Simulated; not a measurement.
Energy ranking of BaHf2O4 structures

All numbers below come from DFT PBE, scalar-relativistic, plane waves, PAW. Settings: cutoff 420 eV, Γ-centred meshes spaced at most about 0.3 Å⁻¹, and about 0.25 Å⁻¹ or finer for metals (2π included), Gaussian smearing. No spin polarisation.

Energies over the elements count from the elements' standard structures at the same level (O₂ as a molecule), with no fitted energy shifts.

These are static total energies at zero pressure. Only the structures computed here compete, so a lower one can exist. These runs have no spin–orbit coupling, which can matter for Hf.

Invented guesses were relaxed alike, and ends that match in structure were merged. ΔE counts from the first row. Coordination counts O atoms around Ba and Hf (those within 1.25 times the shortest such distance or 1.15 times the sum of covalent radii, 1.27 where that leaves under three). The ends were matched against large subsets of the Crystallography Open Database and the Materials Project, so a missing match doesn't prove that a structure is unreported.

```
#                             reached from     type and space group  atoms  Å³/atom  coordination  ΔE (meV/atom)  gap on mesh (eV)  in databases
1                     CeRe4Si2 type (Cmmm)            Cmmm (No. 65)      7     16.1    Ba 8, Hf 5              0              0.00      no match
2      a cell proposed by chemical analogy         P4/mmm (No. 123)      7     18.3    Ba 8, Hf 4             45              0.03      no match
3      a cell proposed by chemical analogy            Cmcm (No. 63)     14     14.1    Ba 9, Hf 6             66              0.00      no match
4  NaMn2O4 type (P-1), changed on relaxing            P2/m (No. 10)      7     16.3    Ba 6, Hf 6            124              0.00      no match
5      a cell proposed by chemical analogy  spinel, Fd-3m (No. 227)     14     16.0    Ba 4, Hf 6            148              0.00      no match
```

The lowest: Space group Cmmm (No. 65), orthorhombic, a = 4.325 Å, b = 13.145 Å, c = 3.976 Å. Ba has 4 O at 2.78 Å, 4 O at 2.98 Å and 8 Hf at 3.67 Å; around Hf lie 5 O at 2.04–2.16 Å, 2 Hf at 3.06 Å and 4 Ba at 3.67 Å; around O on its first site lie 3 Hf at 2.14–2.16 Å, 6 O at 2.98–3.03 Å and 2 Ba at 2.98 Å; O on its second site is surrounded by 2 Hf at 2.04 Å and 2 Ba at 2.78 Å. Its energy over the elements is −2.90 eV/atom. A negative formation energy is needed for stability but isn't enough: competing phases decide. An observed structure of this formula, if there is one, may be missing.

```cif
data_structure
_symmetry_space_group_name_H-M 'Cmmm'
_symmetry_Int_Tables_number 65
_cell_length_a 4.3245
_cell_length_b 13.1449
_cell_length_c 3.9758
_cell_angle_alpha 90.000
_cell_angle_beta 90.000
_cell_angle_gamma 90.000
_cell_volume 226.01
loop_
_atom_site_label
_atom_site_type_symbol
_atom_site_symmetry_multiplicity
_atom_site_Wyckoff_symbol
_atom_site_fract_x
_atom_site_fract_y
_atom_site_fract_z
_atom_site_occupancy
Ba1 Ba 2 a 0.00000 0.00000 0.00000 1
Hf1 Hf 4 j 0.50000 0.16776 0.50000 1
O1 O 4 j 0.50000 0.33062 0.50000 1
O2 O 4 i 0.50000 0.13268 0.00000 1
```

The second: Space group P4/mmm (No. 123), tetragonal, a = 3.984 Å, c = 8.093 Å. Ba is surrounded by 8 O at 2.74 Å and 8 Hf at 3.71 Å; Hf has 4 O at 2.06 Å, 1 Hf at 3.27 Å and 4 Ba at 3.71 Å; O is surrounded by 2 Hf at 2.06 Å and 2 Ba at 2.74 Å. Counting O atoms around Ba and Hf, the first has Ba 8, Hf 5 and the second has Ba 8, Hf 4. Cells relaxed within their symmetry can be saddle points.

```xyz
7
Lattice="3.9838 0.0000 0.0000 0.0000 3.9838 0.0000 0.0000 0.0000 8.0926" Properties=species:S:1:pos:R:3 pbc="T T T"
Ba    0.0000    0.0000    0.0000
Hf    1.9919    1.9919    2.4114
Hf    1.9919    1.9919    5.6811
O     0.0000    1.9919    1.8860
O     1.9919    0.0000    1.8860
O     0.0000    1.9919    6.2065
O     1.9919    0.0000    6.2065
```

Some structure types and database cells were kept out of the candidates from the start, so a known form may be missing.
